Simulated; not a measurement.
# ThP (rocksalt): a single-point run

The task is a single-point run on ThP (rocksalt). The structure is shown as the input types it.

Program: an electronic-structure code. Level of theory: DFT LDA, scalar-relativistic, plane waves, PAW. These are calculated values, not measurements.

4 further runs of the same task are left out: 4 set aside as unsound or not needed.

## (1) The structure to begin with

It takes space group Fm-3m (No. 225, cubic). Conventional cell: a = 5.775 Å, b = 5.775 Å, c = 5.775 Å, α = 90.00°, β = 90.00°, γ = 90.00°. Th (site symmetry m-3m) has 6 P at 2.89 Å as nearest neighbours. P (site symmetry m-3m) has 6 Th at 2.89 Å as nearest neighbours.

Structure file:

```cif
data_structure
_symmetry_space_group_name_H-M 'Fm-3m'
_symmetry_Int_Tables_number 225
_cell_length_a 5.7748
_cell_length_b 5.7748
_cell_length_c 5.7748
_cell_angle_alpha 90.000
_cell_angle_beta 90.000
_cell_angle_gamma 90.000
_cell_volume 192.58
loop_
_atom_site_label
_atom_site_type_symbol
_atom_site_symmetry_multiplicity
_atom_site_Wyckoff_symbol
_atom_site_fract_x
_atom_site_fract_y
_atom_site_fract_z
_atom_site_occupancy
Th1 Th 4 b 0.50000 0.00000 0.00000 1
P1 P 4 a 0.00000 0.00000 0.00000 1
```

## (2) The calculation

Input file input.yaml:

```yaml
crystal:
  lattice:
    - [0.0, 2.8873878098, 2.8873878098]
    - [2.8873878098, 0.0, 2.8873878098]
    - [2.8873878098, 2.8873878098, 0.0]
  atoms:
    - { symbol: Th, position: [0.5, 0.5, 0.5] }
    - { symbol: P, position: [0.0, 0.0, 0.0] }
basis:
  ecutwfc: "50 eV"
  ecutrho_ratio: 4
kpoints:
  mp_grid: { grid: [10, 10, 10] }
hamiltonian:
  xc: lda
scf:
  occupations: { method: gaussian, width: 0.05 }
  max_iter: 75
output:
  forces: true
  stress: true
```

Started as:

```bash
$ dft run input.yaml --threads 4 --pin off --max-ram 4096MiB --backend cpu --events-out ev --progress --plain --runs-dir out
```

Q: Will this input give a usable result? If not, why, and what should change?

The program finished normally, with warnings (cutoff below recommended). Its log warns: «basis.ecutwfc = 50 eV is below the records' recommended 420 eV ...»

In the input, basis.ecutwfc is 50 eV. The basis cutoff is far too low: the plane waves can't represent the orbitals near the cores. The potentials' recommended cutoff is 420 eV.

To check: set basis.ecutwfc to 420.

Cost: of two timed runs behind this (inputs of 2 atoms), the shorter needed 0.55 s of wall time and the longer 1.3 s, on 4 threads of Arm Neoverse N1. Of these: LDA single point, 1.3 s. The hosts were shared, so the times are rough. The program was a development build.
